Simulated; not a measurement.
**HfSi₃W: from a guess to a relaxed structure**

All numbers below come from DFT PBE, scalar-relativistic, plane waves, PAW. Cutoff 420 eV, Gaussian smearing, Γ-centred meshes. Cell and atoms relax first on a coarse mesh, the cell is then made exact in the group found at 0.06 to 0.08 Å, and last on a converged mesh; the steps can't lower the symmetry of their start. No spin polarisation.

The cell of HfSi₃W is invented: species swapped into a database cell of Mg3BiSb (P3m1, No. 156), with Si on the Mg sites, W on the Sb sites and Hf on the Bi sites. Its size is a rough estimate.

```cif
data_structure
_symmetry_space_group_name_H-M 'P3m1'
_symmetry_Int_Tables_number 156
_cell_length_a 4.2116
_cell_length_b 4.2116
_cell_length_c 6.6460
_cell_angle_alpha 90.000
_cell_angle_beta 90.000
_cell_angle_gamma 120.000
_cell_volume 102.09
loop_
_atom_site_label
_atom_site_type_symbol
_atom_site_symmetry_multiplicity
_atom_site_Wyckoff_symbol
_atom_site_fract_x
_atom_site_fract_y
_atom_site_fract_z
_atom_site_occupancy
Hf1 Hf 1 b 0.33333 0.66667 0.77965 1
Si1 Si 1 a 0.00000 0.00000 0.00449 1
Si2 Si 1 b 0.33333 0.66667 0.36494 1
Si3 Si 1 c 0.66667 0.33333 0.62586 1
W1 W 1 c 0.66667 0.33333 0.22507 1
```

Energies over the elements count from the elements' standard structures at the same level, with no fitted energy shifts.

Question: Which structure results?

Answer: The symmetry stays P3m1 (No. 156). The volume per atom shrinks by 16.6 %, from 20.4 to 17.0 Å³. The shortest distance goes from 2.60 Å (Si–W) to 2.45 Å (Si–Si). The ratio c/a of the conventional cell changes by a factor of 1.18. Conventional cell: a = 3.750 Å, c = 6.996 Å. Hf is surrounded by 7 Si at 2.64–2.84 Å and 3 W at 3.44 Å; around Si on its first site lie 3 W at 2.46 Å and 3 Hf at 2.64 Å; Si on its second site is surrounded by 3 Si at 2.45 Å, 3 W at 2.62 Å and 1 Hf at 2.84 Å; Si on its third site is surrounded by 3 Si at 2.45 Å, 1 W at 2.63 Å and 3 Hf at 2.75 Å; around W lie 3 Si at 2.46 Å, 4 Si at 2.62–2.63 Å and 3 Hf at 3.44 Å.

```xyz
5
Lattice="3.7495 0.0000 0.0000 -1.8748 3.2472 0.0000 0.0000 0.0000 6.9959" Properties=species:S:1:pos:R:3 pbc="T T T"
Hf    0.0000    2.1648    5.6667
Si    0.0000    0.0000    0.1759
Si    0.0000    2.1648    2.8260
Si    1.8748    1.0824    3.9746
W     1.8748    1.0824    1.3486
```

Question: How does it come out in energy, and is it a metal?

Answer: The formation energy is −0.13 eV/atom and the gap on the 12×12×6 mesh of the 5-atom cell is 0 eV (a metal).

The last run used Gaussian smearing of 0.10 eV. These runs have no spin–orbit coupling, which can matter for Hf and W. Symmetry constrained the relaxation, so the result can be a saddle point. Another cell of the same search, in I4mm, lies 135 meV/atom lower, so this cell isn't the stable form at this level.

Cost: 3 of the runs behind this (PBE cell relaxation; inputs of 5 atoms) took 34 s to 3.8 min of wall time each, on one thread of Intel Xeon Platinum 8259CL (Skylake/Cascade Lake). Launch command: `dft run input.yaml --threads 1 --pin off --max-ram 2560MiB --backend cpu --events-out ev --progress --plain --runs-dir out`. The hosts were shared with other jobs. The program was a development build.
